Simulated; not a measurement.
Computed with DFT PBE, scalar-relativistic, plane waves, PAW, and for the lanthanide a 4f-in-core norm-conserving potential. All cells share a 630 eV cutoff and Γ-centred k meshes spaced at most about 0.3 Å⁻¹ (about 0.25 or finer for metals, 2π included). No spin polarisation in the final relaxations.

These are static total energies at zero pressure.

Compare these two cells of DyRhN2, each relaxed at this level.

A.

Space group Fd-3m:1 (No. 227). a = 8.552 Å, b = 8.552 Å, c = 8.552 Å, α = 90.00°, β = 90.00°, γ = 90.00°
```tsv
atom	site	symmetry	x	y	z
Dy	8b	-43m	0.0000	0.0000	0.5000
Rh	8a	-43m	0.2500	0.2500	0.2500
N	16c	.-3m	0.1250	0.1250	0.1250
```

B.

Space group P4/mmm (No. 123). a = 3.297 Å, b = 3.297 Å, c = 4.572 Å, α = 90.00°, β = 90.00°, γ = 90.00°
```
atom  site  symmetry       x       y       z
  Dy    1d     4/mmm  0.5000  0.5000  0.5000
  Rh    1a     4/mmm  0.0000  0.0000  0.0000
   N    1c     4/mmm  0.5000  0.5000  0.0000
   N    1b     4/mmm  0.0000  0.0000  0.5000
```

Question: Which would you expect to be lower, and how large is the difference?

Answer: B is lower, by 1.40 eV/atom. A has space group Fd-3m (No. 227), 19.5 Å³/atom and no gap on its mesh; B has space group P4/mmm (No. 123), 12.4 Å³/atom and no gap. Counting N atoms around Dy and Rh (those within 1.25 times the shortest such distance or 1.15 times the sum of covalent radii, 1.27 where that leaves under three; the shortest distance is added where it exceeds 1.18 times the sum of covalent radii), A has Dy 12 from 3.5 Å, Rh 4 and B has Dy 6, Rh 6. The denser one is the lower, and pressure would at first widen the difference. In A, around Dy lie 12 N at 3.55 Å, 4 Dy at 3.70 Å and 4 Rh at 3.70 Å; around Rh lie 4 N at 1.85 Å, 4 Dy at 3.70 Å and 4 Rh at 3.70 Å; N is surrounded by 2 Rh at 1.85 Å, 6 N at 3.02 Å and 6 Dy at 3.55 Å. In B, Dy has 6 N at 2.29–2.33 Å and 8 Rh at 3.27 Å; Rh is surrounded by 6 N at 2.29–2.33 Å and 8 Dy at 3.27 Å; around N on its first site lie 2 Dy at 2.29 Å and 4 Rh at 2.33 Å; 1 more site not described. Both come from invented guesses.

Cells relaxed within their symmetry can be saddle points.

The lanthanide is trivalent by construction, without f bands, f moments or other valences.

Cost: of two of the runs behind this (PBE cell relaxation; inputs of 4 to 8 atoms), the shorter took 3.6 min of wall time and the longer 7.6 min, on one thread of Intel Xeon at 2.5 GHz (Skylake/Cascade Lake). Launch command: `dft run input.yaml --threads 1 --pin off --max-ram 2560MiB --backend cpu --events-out ev --progress --plain --runs-dir out`. The hosts were shared with other jobs. The program was a development build.
